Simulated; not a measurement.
All numbers below come from an electronic-structure code, DFT PBE, scalar-relativistic, plane waves, PAW. Settings of the last relaxation (3-atom cell): 420 eV, 16×16×12 k points, Gaussian smearing of 0.10 eV, collinear spin.

Formation energies are uncorrected and refer to the elements' standard structures at the same level (O₂ as a molecule).

Question: Find a candidate tetragonal metal made of O and V, with a formation energy near −2.17 eV/atom and a density near 4.64 g/cm³, in a cell of 3 atoms.

Answer: VO₂, space group P4mm (No. 99). V has 1 O at 1.67 Å and 5 O at 2.01–2.03 Å; around O on its first site lie 1 V at 1.67 Å and 1 V at 2.03 Å; O on its second site has 4 V at 2.01 Å.

```cif
data_structure
_symmetry_space_group_name_H-M 'P4mm'
_symmetry_Int_Tables_number 99
_cell_length_a 2.8311
_cell_length_b 2.8311
_cell_length_c 3.6996
_cell_angle_alpha 90.000
_cell_angle_beta 90.000
_cell_angle_gamma 90.000
_cell_volume 29.65
loop_
_atom_site_label
_atom_site_type_symbol
_atom_site_symmetry_multiplicity
_atom_site_Wyckoff_symbol
_atom_site_fract_x
_atom_site_fract_y
_atom_site_fract_z
_atom_site_occupancy
V1 V 1 a 0.00000 0.00000 0.03194 1
O1 O 1 a 0.00000 0.00000 0.48229 1
O2 O 1 b 0.50000 0.50000 0.98578 1
```

| Item | Value |
| --- | --- |
| Volume per atom | 9.88 Å³ |
| Density | 4.64 g/cm³ |
| Energy over the elements | −2.17 eV/atom |
| Gap on the 16×16×12 mesh of the 3-atom cell | 0 eV (a metal) |
| Net moment per atom | 0.00 μB |
| Moment by site | all under 0.1 μB |

The structure comes from a generated guess, relaxed at this level; another structure or a mixture of phases may lie lower. Other answers may fit too; this one was computed.

In such compounds of V a zero gap at this level may well be an artefact, since no Hubbard U is applied. This cell was reached by moving the atoms of another relaxed cell at random and relaxing again, last within the group found; it had no such test of its own. Site moments count only spheres around the atoms; the net moment includes the space between them.

Wall time of the runs with 3 atoms in the input, where recorded: PBE single point (3 runs), 1.6 to 7 s each; PBE cell relaxation, 2.9 min. They ran on one thread of Intel Xeon Platinum 8375C (Ice Lake). Launch command: `dft run input.yaml --threads 1 --pin off --max-ram 2048MiB --backend cpu --events-out ev --progress --plain --runs-dir out`. Each time covers all that its run computed. The hosts were shared with other jobs. The program was a development build.
